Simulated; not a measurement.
# Guessed and relaxed cells of Mg₂SiN

The cell of Mg₂SiN is invented: random cell by space group and Wyckoff sites (P4/mmm, No. 123). The dimensions are guesses.

start.cif

```cif
data_structure
_symmetry_space_group_name_H-M 'P4/mmm'
_symmetry_Int_Tables_number 123
_cell_length_a 3.6591
_cell_length_b 3.6591
_cell_length_c 5.3788
_cell_angle_alpha 90.000
_cell_angle_beta 90.000
_cell_angle_gamma 90.000
_cell_volume 72.02
loop_
_atom_site_label
_atom_site_type_symbol
_atom_site_symmetry_multiplicity
_atom_site_Wyckoff_symbol
_atom_site_fract_x
_atom_site_fract_y
_atom_site_fract_z
_atom_site_occupancy
Mg1 Mg 2 h 0.50000 0.50000 0.25563 1
Si1 Si 1 b 0.00000 0.00000 0.50000 1
N1 N 1 a 0.00000 0.00000 0.00000 1
```

These are results of an electronic-structure code, DFT PBE, scalar-relativistic, plane waves, PAW, not measurements. Cutoff 420 eV, Gaussian smearing, Γ-centred meshes. Cell and atoms relax first on a coarse mesh and then on a finer one. In between, the cell is made exact in the group found at 0.06 Å. In metals the finer mesh still leaves noise of several meV/atom or more. The steps can't lower the symmetry of their start. No spin polarisation in the relaxation; trial moments died out in a coarse test.

end.cif

```cif
data_structure
_symmetry_space_group_name_H-M 'P4/mmm'
_symmetry_Int_Tables_number 123
_cell_length_a 2.7707
_cell_length_b 2.7707
_cell_length_c 6.9924
_cell_angle_alpha 90.000
_cell_angle_beta 90.000
_cell_angle_gamma 90.000
_cell_volume 53.68
loop_
_atom_site_label
_atom_site_type_symbol
_atom_site_symmetry_multiplicity
_atom_site_Wyckoff_symbol
_atom_site_fract_x
_atom_site_fract_y
_atom_site_fract_z
_atom_site_occupancy
Mg1 Mg 2 h 0.50000 0.50000 0.17682 1
Si1 Si 1 b 0.00000 0.00000 0.50000 1
N1 N 1 a 0.00000 0.00000 0.00000 1
```

The symmetry stays P4/mmm (No. 123). The volume per atom shrinks by 25.5 %, from 18.0 to 13.4 Å³. The shortest distance goes from 2.63 Å (Mg–Mg) to 2.32 Å (Mg–N). The ratio c/a of the conventional cell changes by a factor of 1.72. The energy falls by about 0.70 eV/atom (the start's value is from the coarse mesh).

```
Volume per atom                            : 13.42 Å³
Density                                    : 2.81 g/cm³
Energy over the elements                   : +0.05 eV/atom
Gap on the 16×16×8 mesh of the 4-atom cell : 0 eV (a metal)
```

The zero of energy is the elements' standard structures at the same level (N₂ as a molecule); no fitted shifts are applied. It can't be a ground state, since the elements alone are lower.

The last run used Gaussian smearing of 0.10 eV. An odd number of electrons in the primitive cell allows no gap without spin; a larger cell or a magnetic state could open one. A structure relaxed within its symmetry needn't be a true minimum. In all, the 3 runs took 97 s on 1 thread of Arm Neoverse V1, with other jobs on the host. Another cell of Mg2SiN relaxed alike, in P6_3/mmc, lies 0.30 eV/atom lower, so this cell isn't the stable form at this level.
